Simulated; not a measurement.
# LaSi2 (110): surface energy and levels, part 2 of 3

The task, for LaSi2: compute energy, relaxation and work function or band edges of the (110) face.

DFT PBE, scalar-relativistic, plane waves, PAW. The steps go on from the part before.

## Step 4: Single point on the unrelaxed (110) slab

The cell repeats along c, and a dipole correction in the vacuum removes the field between the copies.

Input file input.yaml:

```yaml
crystal:
  lattice:
    - [6.1252768489, 0.0, 0.0]
    - [-3.0626384244, 6.9553543047, 0.0]
    - [0.0, 0.0, 25.7192344855]
  atoms:
    - { symbol: La, position: [0.5, 0.5, 0.2916105456] }
    - { symbol: Si, position: [0.0848037501, 0.6696075001, 0.2916105456] }
    - { symbol: Si, position: [0.9151962499, 0.3303924999, 0.2916105456] }
    - { symbol: La, position: [0.5, 0.0, 0.3511503897] }
    - { symbol: Si, position: [0.0848037501, 0.1696075001, 0.3511503897] }
    - { symbol: Si, position: [0.9151962499, 0.8303924999, 0.3511503897] }
    - { symbol: La, position: [0.0, 0.5, 0.4106902338] }
    - { symbol: Si, position: [0.5848037501, 0.6696075001, 0.4106902338] }
    - { symbol: Si, position: [0.4151962499, 0.3303924999, 0.4106902338] }
    - { symbol: La, position: [0.0, 0.0, 0.4702300779] }
    - { symbol: Si, position: [0.5848037501, 0.1696075001, 0.4702300779] }
    - { symbol: Si, position: [0.4151962499, 0.8303924999, 0.4702300779] }
    - { symbol: La, position: [0.5, 0.5, 0.5297699221] }
    - { symbol: Si, position: [0.0848037501, 0.6696075001, 0.5297699221] }
    - { symbol: Si, position: [0.9151962499, 0.3303924999, 0.5297699221] }
    - { symbol: La, position: [0.5, 0.0, 0.5893097662] }
    - { symbol: Si, position: [0.0848037501, 0.1696075001, 0.5893097662] }
    - { symbol: Si, position: [0.9151962499, 0.8303924999, 0.5893097662] }
    - { symbol: La, position: [0.0, 0.5, 0.6488496103] }
    - { symbol: Si, position: [0.5848037501, 0.6696075001, 0.6488496103] }
    - { symbol: Si, position: [0.4151962499, 0.3303924999, 0.6488496103] }
    - { symbol: La, position: [0.0, 0.0, 0.7083894544] }
    - { symbol: Si, position: [0.5848037501, 0.1696075001, 0.7083894544] }
    - { symbol: Si, position: [0.4151962499, 0.8303924999, 0.7083894544] }
basis:
  ecutwfc: 420
kpoints:
  mp_grid: { grid: [6, 5, 1] }
hamiltonian:
  xc: pbe
scf:
  occupations: { method: gaussian, width: 0.1 }
output:
  forces: true
  eigenvalues: true
  write_density: true
  write_potential: true
  elf: true
  volumetric_format: npy
efield:
  axis: 3
  dipole_correction: true
  ramp_width: 0.04
```

The run is started by

```bash
> dft run input.yaml --threads 4 --pin off --max-ram 10240MiB --backend cpu --events-out ev --progress --plain --runs-dir out
```

What it wrote:

```text
Warning: RAYON_NUM_THREADS=4 ignored (pool sized by the plan → 4); use --threads N
Engine: dft, aarch64-unknown-linux-gnu
Pseudopotentials: kind: paw
Pseudopotential: La, paw, valence charge 11, recommended cutoff 420 eV (normal), La.paw
Pseudopotential: Si, paw, valence charge 4, recommended cutoff 420 eV (normal), Si.paw
Functional definition: PBE
  parameter kappa = 0.804
  parameter beta = 0.06672455060314922
  exchange = pbe_x(kappa = kappa, mu = beta*pi^2/3)
  correlation = pbe_c(beta = beta)
Crystal: 24 atoms, lattice volume = 1095.729 Å³
Basis set: ecut = 420 eV, 21425 PW (Γ), exchange–correlation on 90×108×360 points (8 copies of the dense FFT grid, shifted against one another)
Bands: 100, of which v1, the nominal top of the filled ones, is band 76 counted from 1 (75 counted from 0)
Symmetry: 2 space group operations
k-points: 16 of 30
Non-local potential: La, projectors of the file, l = 0: 3, l = 1: 2, l = 2: 2, l = 3: 3
Non-local potential: Si, projectors of the file, l = 0: 2, l = 1: 2, l = 2: 2
PAW form: soft (Blöchl's): semilocal exchange-correlation on the pseudo side does not see the compensation charge
PAW one-centre angular grid: La, 590 points (default); XC on 64 Gauss nodes
PAW one-centre angular grid: Si, 110 points (default); XC on 64 Gauss nodes
Initial density: superposition of atomic densities (neutral atoms: chi_scale 0, normalization atom), corrected by the library's trained network
Initial wavefunctions: pseudopotential atomic-orbital guess
Functional: x = pbe(κ = 0.804, μ = 0.2195149727645171), c = pbe(β = 0.06672455060314922)
SCF iter   1: F=—  HF=-60185.203716 eV  |F-HF|=—  |Δ(HF+E_count)|=         —  Δρ=2.34e-3  dr2=4.64e-1  ethr=1.77e-3  p=0.000 e·Å  D=4.52e-14 V/Å  ΔV_dip=-0.00 eV  dr2_dipole=4.49e-10  V_vac-E_F(+/−)=3.33/3.33 eV  ⟨swp⟩=8.4  Hψ=9379  notcnv=0
efield: sawtooth ramp at fractional position 0.9800 (placed from the atoms, in the widest stretch of the axis that holds none; the zero of the levels goes with the place), width 0.0400; the density the first Hamiltonian is built on has a dipole p = 0.000 e·Å; the dipole correction subtracts the counter field D = 4.52e-14 V/Å, which shifts the + side's vacuum level by -0.00 eV against the − side's; the planar-averaged density in the ramp window peaks in size at 4.6e-5 e/Å³
preconditioner: auto → LDOS  [metal: Δε(μ)=0.033 eV  Ē_g=9.658 eV  σ=0.100 eV  W_gap=0.19  n_scr=148 (ndim 8)  ℏωp=13.1 eV  f_vac=0.443  D(μ)=13.38/eV (n_scr^D=58)  β→1.0]
SCF iter   2: F=—  HF=-60185.187484 eV  |F-HF|=—  |Δ(HF+E_count)|=   1.62e-2  Δρ=8.74e-4  dr2=2.40e-2  ethr=3.06e-4  p=-0.000 e·Å  D=-2.14e-5 V/Å  ΔV_dip=0.00 eV  dr2_dipole=2.02e-7  V_vac-E_F(+/−)=3.39/3.39 eV  ⟨swp⟩=3.7  Hψ=2828  notcnv=0  defer=242
SCF iter   3: F=—  HF=-60185.185546 eV  |F-HF|=—  |Δ(HF+E_count)|=   1.94e-3  Δρ=2.67e-4  dr2=3.52e-3  ethr=1.58e-5  p=0.000 e·Å  D=8.10e-6 V/Å  ΔV_dip=-0.00 eV  dr2_dipole=6.80e-8  V_vac-E_F(+/−)=3.37/3.37 eV  ⟨swp⟩=2.1  Hψ=2514  notcnv=0  defer=242
SCF iter   4: F=—  HF=-60185.185311 eV  |F-HF|=—  |Δ(HF+E_count)|=   2.34e-4  Δρ=6.89e-5  dr2=1.70e-4  ethr=2.31e-6  p=-0.000 e·Å  D=-6.94e-6 V/Å  ΔV_dip=0.00 eV  dr2_dipole=8.15e-9  V_vac-E_F(+/−)=3.38/3.38 eV  ⟨swp⟩=2.8  Hψ=2614  notcnv=0  defer=242
SCF iter   5: F=—  HF=-60185.185321 eV  |F-HF|=—  |Δ(HF+E_count)|=   1.01e-5  Δρ=2.10e-5  dr2=1.79e-5  ethr=1.12e-7  p=0.000 e·Å  D=2.47e-6 V/Å  ΔV_dip=-0.00 eV  dr2_dipole=6.53e-10  V_vac-E_F(+/−)=3.38/3.38 eV  ⟨swp⟩=2.0  Hψ=2451  notcnv=0  defer=242
SCF iter   6: F=—  HF=-60185.185255 eV  |F-HF|=—  |Δ(HF+E_count)|=   6.64e-5  Δρ=6.25e-6  dr2=1.05e-6  ethr=1.17e-8  p=-0.000 e·Å  D=-1.26e-6 V/Å  ΔV_dip=0.00 eV  dr2_dipole=1.29e-11  V_vac-E_F(+/−)=3.38/3.38 eV  ⟨swp⟩=2.2  Hψ=2710  notcnv=0  defer=150
SCF iter   7: F=-60185.185255 eV  HF=-60185.185255 eV  |F-HF|=1.52e-9  |Δ(HF+E_count)|=   3.37e-7  Δρ=1.73e-6  dr2=6.21e-8  ethr=6.58e-11  p=0.000 e·Å  D=2.17e-7 V/Å  ΔV_dip=-0.00 eV  dr2_dipole=7.81e-12  V_vac-E_F(+/−)=3.38/3.38 eV  ⟨swp⟩=32.4  Hψ=18247  notcnv=0
SCF 1 converged in 7 iterations: F = -60185.185255 eV  dr2 = 6.21e-8
WARN: The output density's exchange-correlation potential varies sharply where the density is thin. Do not read a vacuum level from v_tot or v_xc, or from such a field of the output density. On a cell that repeats whose density bears no net charge and no dipole along the vacuum's axis use v_es (v_loc + v_h of the components); under efield.dipole_correction with no amplitude use v_es + v_field, which holds any external_charges[].barrier, or the levels of the report's work_function block, which leave it out; under a non-zero efield.amplitude the vacuum is tilted and has no level; on a cell that repeats and bears such a dipole with no correction it is tilted too, and efield.dipole_correction with no amplitude gives each side of its ramp a level where efield: is served; in a cell that repeats whose density bears a net charge (total_charge, or a fill off its count) it is curved and has none; of a slab under crystal.periodic whose density bears no net charge use v_es, which has a level on each side, short of where the two are joined; of another it falls or rises all the way out and has none; of a slab beside external_charges read slab_vacuum_level instead, which it has where they leave it neutral. The grid or the basis barely resolves most such structure, and the values can differ between equally converged runs; as a rule a tighter scf.convergence.dr2_threshold does not remove it. Where the density itself ripples (under the LDA too) a higher basis.ecutwfc lessens it. The files hold the spikes' plane waves up to the density's cutoff. Files: v_tot_of_output_density and the like, and their columns of v_z.tsv (output.write_potential); v_xc_of_output_density and the like, and their columns of v_comp_z.tsv (output.write_potential_components). Measured: with its Gaussian average of σ = 0.25 Å subtracted twice, the exchange-correlation potential is over 0.1 eV at 1247 of the grid points where the equally averaged density (valence and model cores) is under 1e-3 e/Å³, and 0.490 eV at the most among them, at an averaged density of 5.7e-8 e/Å³. The input density's (outcome.potential() and, of a run that writes arrays, v_tot and v_xc) is over 0.1 eV, so measured, at 78 points of its own thin density, 0.151 eV at the most. See output.write_potential in the manual, Limitations
SCF converged after 7 iterations
Free energy (F): -60185.185255 eV
Harris-Foulkes:  -60185.185255 eV  (|F-HF|=1.52e-9)
Internal energy: -60185.117323 eV  (E = F + TS)
E sigma→0 (E₀):  -60185.151289 eV
Entropy (-TS):   -0.067932 eV (-2.831 meV/atom)
Fermi energy:    3.417521 eV
Dipole field:    D = 0.000002 V/Å  (p = 0.000011 e·Å, saw-weighted, corrected)
Work function:   Φ+ = 3.3762 eV   Φ− = 3.3762 eV
Levels:          The Fermi level and band energies are counted from a zero that moves with the ramp; work functions are not
--- Per-component energies (eV) ---
  E_band       = -1169.815917
  E_kinetic    = 2173.146756
  E_local      = -60403.602383  (includes V_loc(G=0)·N_el)
  E_nonlocal   = 1176.237040
  E_hartree    = 29179.824770
  E_xc         = -1997.361523
  E_vxc        = -1928.069308  (∫ρ·V_xc dr)
  E_paw        = -51534.533329  (= ΣΔE_a)
  E_vpaw       = -547.181067  (= ΣTr[D̂ρ^β])
  E_aug_tail   = 0.000098  (compensation charges beyond the density's cutoff)
  E_efield     = 0.000000  (sawtooth field / dipole correction)
  E_vefield    = 0.000000  (∫n·V_field dr)
  E_ewald      = 21221.171247
  E_smearing   = -0.067932  (= −TS)
  E_closure    = 0.000000  (closes the sum)
  Σ components = -60185.185255   (vs F -60185.185255, Δ=0.00e0)
--- Forces (eV/Å), atoms counted from 1 ---
  atom   1  La     0.00000000     0.00000000     0.85443593
  atom   2  Si     0.16717536    -0.28790246    -0.01486076
  atom   3  Si    -0.16717536     0.28790246    -0.01486076
  atom   4  La     0.00000000     0.00000000     0.27250821
  atom   5  Si     0.11234039     0.16238444    -0.39396316
  atom   6  Si    -0.11234039    -0.16238444    -0.39396316
  atom   7  La     0.00000000     0.00000000     0.19198237
  atom   8  Si     0.02262649    -0.11285862    -0.25378707
  atom   9  Si    -0.02262649     0.11285862    -0.25378707
  atom  10  La     0.00000000     0.00000000     0.19025958
  atom  11  Si    -0.03086991     0.02243859    -0.08841702
  atom  12  Si     0.03086991    -0.02243859    -0.08841702
  atom  13  La     0.00000000     0.00000000    -0.19023464
  atom  14  Si    -0.03087808     0.02250998     0.08843818
  atom  15  Si     0.03087808    -0.02250998     0.08843818
  atom  16  La     0.00000000     0.00000000    -0.19205762
  atom  17  Si     0.02260462    -0.11286441     0.25374305
  atom  18  Si    -0.02260462     0.11286441     0.25374305
  atom  19  La     0.00000000     0.00000000    -0.27249142
  atom  20  Si     0.11233775     0.16231926     0.39398191
  atom  21  Si    -0.11233775    -0.16231926     0.39398191
  atom  22  La     0.00000000     0.00000000    -0.85439249
  atom  23  Si     0.16718306    -0.28789362     0.01488338
  atom  24  Si    -0.16718306     0.28789362     0.01488338
  max |Σ_I F_I| component: 4.69e-5 eV/Å
--- Band table (eV; the first three rows and the last of 16) ---
  k-point 0: bands = ["-29.7679", "-29.7679", "-29.2669", "-29.2667", "-29.1045", "-29.0737", "-29.0452", "-29.0401", "-13.6279", "-13.6276", "-13.5455", "-13.5431", "-13.4341", "-13.4341", "-13.2577", "-13.1892", "-13.1615", "-13.1432", "-13.1178", "-13.0768", "-13.0420", "-13.0396", "-13.0153", "-12.9755", "-12.9407", "-12.8643", "-12.8594", "-12.8593", "-12.8566", "-12.7952", "-12.6958", "-12.6647", "-7.5980", "-7.0064", "-6.4689", "-6.0550", "-5.5347", "-5.1820", "-4.9806", "-4.9019", "-4.5306", "-4.5117", "-4.4233", "-3.7823", "-2.8750", "-1.9263", "-1.0140", "-0.9738", "-0.9340", "-0.4551", "-0.3488", "-0.1334", "0.0412", "0.2887", "0.3213", "0.5761", "0.6851", "0.7326", "0.9266", "0.9956", "1.3045", "1.4618", "1.5388", "1.6302", "1.7254", "1.8326", "1.8382", "2.0096", "2.1499", "2.2741", "2.6914", "2.7041", "3.0543", "3.3315", "3.3455", "3.5279", "3.6167", "3.6176", "3.6540", "3.7670", "3.9140", "3.9244", "4.0741", "4.1151", "4.5159", "4.5420", "4.6410", "4.6548", "4.6677", "4.7043", "4.7511", "4.8233", "4.8420", "4.8466", "4.8510", "4.8781", "4.8804", "4.8864", "4.9071", "4.9357"]
  k-point 1: bands = ["-29.7678", "-29.7678", "-29.2667", "-29.2666", "-29.1010", "-29.0754", "-29.0462", "-29.0415", "-13.6346", "-13.6343", "-13.5280", "-13.5270", "-13.4318", "-13.4316", "-13.2258", "-13.1787", "-13.1733", "-13.1353", "-13.1260", "-13.0863", "-13.0523", "-13.0346", "-13.0043", "-12.9788", "-12.9604", "-12.8938", "-12.8515", "-12.8258", "-12.8169", "-12.8054", "-12.7274", "-12.7184", "-7.4605", "-6.9030", "-6.4064", "-6.0426", "-5.7983", "-5.6963", "-5.2921", "-5.1589", "-4.2058", "-4.0771", "-3.8073", "-3.5609", "-2.9587", "-2.1673", "-1.2854", "-0.8825", "-0.8271", "-0.4060", "-0.3686", "-0.2859", "0.0745", "0.1577", "0.2317", "0.3184", "0.7411", "0.7711", "0.9690", "1.0218", "1.2293", "1.3666", "1.5523", "1.5590", "1.6131", "1.8102", "1.8487", "1.8661", "2.1177", "2.3035", "2.3335", "2.5558", "3.0545", "3.0594", "3.3067", "3.5339", "3.7781", "3.8256", "3.8351", "4.0005", "4.0283", "4.0606", "4.3127", "4.3327", "4.5308", "4.5648", "4.6123", "4.6548", "4.7795", "4.8021", "4.8079", "4.8384", "4.8440", "4.8502", "4.8680", "4.8876", "4.9046", "4.9356", "4.9374", "4.9547"]
  k-point 2: bands = ["-29.7676", "-29.7676", "-29.2664", "-29.2664", "-29.0920", "-29.0818", "-29.0468", "-29.0446", "-13.6418", "-13.6417", "-13.5060", "-13.5060", "-13.4267", "-13.4266", "-13.1884", "-13.1749", "-13.1428", "-13.1359", "-13.1045", "-13.0992", "-13.0618", "-13.0466", "-12.9961", "-12.9690", "-12.9678", "-12.9101", "-12.8526", "-12.8454", "-12.8086", "-12.7992", "-12.7786", "-12.7768", "-7.0755", "-6.6073", "-6.5014", "-6.2393", "-6.1597", "-6.0681", "-5.4802", "-5.4677", "-3.7733", "-3.7067", "-3.2425", "-3.0450", "-2.6798", "-2.5511", "-1.8960", "-1.4780", "-0.6471", "-0.5902", "-0.3763", "-0.3329", "-0.0766", "-0.0602", "0.5790", "0.6116", "0.7770", "0.8545", "0.9587", "0.9906", "1.1050", "1.1895", "1.4314", "1.4527", "1.5639", "1.6768", "1.7963", "1.8476", "1.9003", "2.0688", "2.2890", "2.3314", "2.7486", "2.7944", "3.2804", "3.3334", "3.8083", "3.8412", "4.1169", "4.1608", "4.3828", "4.4442", "4.5802", "4.6020", "4.7103", "4.7460", "4.7695", "4.7970", "4.8108", "4.8288", "4.8399", "4.8422", "4.8466", "4.8842", "4.8844", "4.9227", "4.9391", "4.9549", "5.0037", "5.0573"]
  k-point 15: bands = ["-29.7674", "-29.7674", "-29.2665", "-29.2665", "-29.0977", "-29.0741", "-29.0463", "-29.0457", "-13.6560", "-13.6514", "-13.5021", "-13.5018", "-13.4679", "-13.4624", "-13.2535", "-13.2523", "-13.2023", "-13.2004", "-13.1447", "-13.1064", "-13.0737", "-13.0477", "-13.0086", "-12.9705", "-12.9095", "-12.9050", "-12.8517", "-12.7931", "-12.7907", "-12.7848", "-12.7764", "-12.7151", "-6.7139", "-6.5376", "-6.4685", "-5.8585", "-5.6117", "-5.3625", "-5.3361", "-5.1502", "-4.5053", "-4.3817", "-3.9703", "-2.6290", "-2.3898", "-2.1883", "-2.0103", "-1.8422", "-0.9053", "-0.6117", "-0.5573", "-0.3149", "-0.2885", "-0.1387", "0.2742", "0.2758", "0.3598", "0.5259", "0.5393", "1.2697", "1.2918", "1.3937", "1.4588", "1.5616", "1.6941", "1.8192", "1.9223", "2.0845", "2.1368", "2.2758", "2.4723", "2.4840", "2.6112", "2.7158", "3.0263", "3.2157", "3.3933", "3.4428", "3.7100", "3.8967", "4.0793", "4.1919", "4.2167", "4.4147", "4.4604", "4.5930", "4.6058", "4.6686", "4.6891", "4.7227", "4.7568", "4.7743", "4.8295", "4.8624", "4.8808", "4.9176", "4.9197", "4.9382", "4.9752", "4.9808"]
```

Wall time 1.7 min (4 threads of Arm Neoverse V1, shared host); peak memory 3.2 GiB.

This gives work function 3.38 eV.

Plane-averaged electrostatic potential energy of an electron across the slab, counted from the Fermi level:

z (Å), V (eV) and a bar:
```
     1.71       3.38 ##############################
     2.29       3.38 ##############################
     2.57       3.38 ##############################
     3.14       3.38 ##############################
     3.43       3.37 ##############################
     4.00       3.37 ##############################
     4.57       3.35 ##############################
     4.86       3.32 ##############################
     5.43       3.18 #############################
     5.72       2.99 #############################
     6.29       1.84 ##########################
     6.86      -2.67 ##############
     7.14      -5.88 ######
     7.72      -7.63 #
     8.00      -6.42 ####
     8.57      -6.72 ###
     8.86      -7.96 
     9.43      -7.11 ##
    10.00      -6.26 #####
    10.29      -7.76 #
    10.86      -7.67 #
    11.15      -6.15 #####
    11.72      -7.29 ##
    12.29      -8.03 
    12.57      -6.71 ###
    13.15      -6.71 ###
    13.43      -8.03 
    14.00      -7.29 ##
    14.57      -6.15 #####
    14.86      -7.67 #
    15.43      -7.76 #
    15.72      -6.27 #####
    16.29      -7.11 ##
    16.86      -7.96 
    17.15      -6.72 ###
    17.72      -6.42 ####
    18.00      -7.63 #
    18.58      -5.88 ######
    18.86      -2.67 ##############
    19.43       1.84 ##########################
    20.00       2.99 #############################
    20.29       3.18 #############################
    20.86       3.32 ##############################
    21.15       3.35 ##############################
    21.72       3.37 ##############################
    22.29       3.37 ##############################
    22.58       3.38 ##############################
    23.15       3.38 ##############################
    23.43       3.38 ##############################
    24.00       3.38 ##############################
```

Density in a lattice plane of the grid's cell (edges 6.13 and 7.60 Å, at 0.292 of the third edge), which holds La and Si.

Values in e/Å³, 12 rows by 10 columns:
```
0.07 0.07 0.07 0.07 0.08 0.06 0.04 0.03 0.05 0.06
0.15 0.21 0.24 0.17 0.09 0.05 0.04 0.05 0.08 0.11
0.36 0.32 0.41 0.26 0.10 0.06 0.07 0.08 0.11 0.19
0.29 0.08 0.39 0.21 0.13 0.30 0.43 0.21 0.14 0.29
0.40 0.40 0.27 0.16 0.69 1.60 1.54 0.50 0.17 0.32
0.48 0.33 0.17 0.36 1.59 1.39 1.59 0.36 0.17 0.33
0.40 0.32 0.17 0.50 1.54 1.60 0.69 0.16 0.27 0.40
0.29 0.29 0.14 0.21 0.43 0.30 0.13 0.21 0.39 0.08
0.36 0.19 0.11 0.08 0.07 0.06 0.10 0.26 0.41 0.32
0.15 0.11 0.08 0.05 0.04 0.05 0.09 0.17 0.24 0.21
0.07 0.06 0.05 0.03 0.04 0.06 0.08 0.07 0.07 0.07
0.05 0.04 0.04 0.03 0.06 0.09 0.06 0.03 0.04 0.04
```
Columns run along the first of these edges and rows up along the second, over one cell in 10 and 12 even steps from the bottom left corner. Atoms in the plane (fractional): La at (0.50, 0.50), Si at (0.08, 0.67), Si at (0.92, 0.33).

ELF in the same plane.

Values, 12 rows by 10 columns:
```
0.23 0.21 0.29 0.21 0.10 0.07 0.04 0.16 0.39 0.36
0.51 0.65 0.79 0.77 0.40 0.14 0.15 0.43 0.57 0.49
0.76 0.53 0.83 0.91 0.61 0.15 0.11 0.19 0.40 0.62
0.40 0.51 0.75 0.75 0.20 0.45 0.58 0.22 0.26 0.73
0.56 0.59 0.66 0.19 0.70 0.77 0.80 0.56 0.28 0.72
0.82 0.73 0.34 0.40 0.73 0.01 0.73 0.40 0.34 0.73
0.56 0.72 0.28 0.56 0.80 0.77 0.70 0.19 0.66 0.59
0.40 0.73 0.26 0.22 0.58 0.45 0.20 0.75 0.75 0.51
0.76 0.62 0.40 0.19 0.11 0.15 0.61 0.91 0.83 0.53
0.51 0.49 0.57 0.43 0.15 0.14 0.40 0.77 0.79 0.65
0.23 0.36 0.39 0.16 0.04 0.07 0.10 0.21 0.29 0.21
0.17 0.15 0.10 0.04 0.06 0.14 0.06 0.04 0.10 0.15
```
Columns run along the first of these edges and rows up along the second, over one cell in 10 and 12 even steps from the bottom left corner. Atoms in the plane (fractional): La at (0.50, 0.50), Si at (0.08, 0.67), Si at (0.92, 0.33).

Both are smooth fields of the valence electrons: close to the nuclei they are not physical.

Outside the cores ELF peaks at 0.93 beside Si, off the lines to its neighbours, 1.1 Å from Si; 0.86 on the Si–Si line, 1.2 Å from Si.

(Part 2 of 3 ends here.)
